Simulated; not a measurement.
**Cr, diamond: geometry optimisation**

These are results of an electronic-structure code, DFT, RPBE, plane waves (420 eV) with PAW, scalar-relativistic, not measurements. (PAW data from PBE, frozen cores regenerated.)

k-point mesh 11×11×11, Fermi-Dirac smearing 0.1 eV, no spin polarisation. Cell and atoms relax.

Starting structure:

```yaml
crystal:
  lattice:
    - [0.0, 2.5297724266, 2.5297724266]
    - [2.5297724266, 0.0, 2.5297724266]
    - [2.5297724266, 2.5297724266, 0.0]
  atoms:
    - { symbol: Cr, position: [0.125, 0.125, 0.125] }
    - { symbol: Cr, position: [0.875, 0.875, 0.875] }
hamiltonian:
  xc: rpbe
  pseudopotentials:
    kind: paw
    paw:
      Cr: "pseudopotentials/Cr.paw"
basis:
  ecutwfc: 420
  fft_grid_basis: typed
kpoints:
  mp_grid: { grid: [11, 11, 11], shift: [0, 0, 0] }
magnetization:
  spin_polarized: false
scf:
  occupations: { method: fermi_dirac, width: 0.1 }
relax:
  max_steps: 60
  f_tol: 0.01
  cell: {}
```

**Question.** What cell does the relaxation end in?

**Answer.** Fd-3m with a = 5.154 Å; 17.12 Å³ per atom against 16.19 at the start (5.7 %).

**Question.** How much energy does the relaxation gain?

**Answer.** 16.1 meV per atom.

Spin polarisation is off here; a magnetic state may lie lower.

Timing: the RPBE relaxation behind this (2 atoms in its input) took 3.7 s of wall time on 2 threads (processor not recorded). The program was a development build.
